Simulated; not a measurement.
Runs of the program on CrF2. Symmetry: P-3m1, No. 164, trigonal system. Conventional cell: a = 3.036 Å, b = 3.036 Å, c = 4.898 Å, α = 90.00°, β = 90.00°, γ = 120.00°. Around Cr (site symmetry -3m) lie 6 F at 2.14 Å. F (site symmetry 3m) is surrounded by 3 Cr at 2.14 Å. Measurements of this composition are mostly on another form, of space group No. 14.

```csv
task,level,cell,cutoff (eV),points for each segment of the path,gap on the mesh (eV),pressure (GPa),moment (μB),largest force (eV/Å)
relaxation of cell and atoms,revPBE,relaxed,420,-,none,0.0,4.00,-
band structure,r2SCAN,as given,500,14,0.25,-2.0,4.00,1.68
band structure,revPBE,as given,420,14,none,4.4,4.00,(b)
band structure,BLYP,as given,420,14,none,(a),4.00,1.00
```

Alike in all rows: potentials or basis built-in PAW; spin collinear, ferromagnetic start; k mesh 7 × 7 × 5; smearing fermi-dirac 0.05 eV.

**Question.** Estimate the missing entries.

**Answer.** (a) 3.9; (b) 0.93.

Caveats: a cell with one magnetic atom can't hold antiferromagnetic order, which such compounds often take; the PAW data sets come from PBE, with cores solved anew for the run's functional, which leaves a small shift of forces and pressure; semilocal functionals often make such compounds metallic where correlation or magnetic order opens a gap, which also shifts bond lengths (some runs); forces of over 1 eV/Å show positions far from the minimum, so gaps and moduli don't describe the material at rest (some runs); the plane-wave basis is chosen anew once the cell has moved, so the energies of steps on either side of that aren't comparable (some runs); the magnetic or orbital state may not be the lowest (some runs).

A gap of «none» marks a metal or a gap under the smearing width.

Runs at the PBE level aren't shown here.

Wall times with 3 atoms in the input: BLYP band structure, 3.8 s; revPBE band structure, 5 s; r2SCAN band structure, 39 s; revPBE cell relaxation, 70 s. They ran on 2 threads of Arm Neoverse V2. Launch command: `dft run input.yaml --threads 2 --pin off --max-ram 5632MiB --backend cpu --events-out ev --progress --plain --runs-dir out`. This isn't a like-for-like benchmark. The hosts were shared, and the program was a development build.
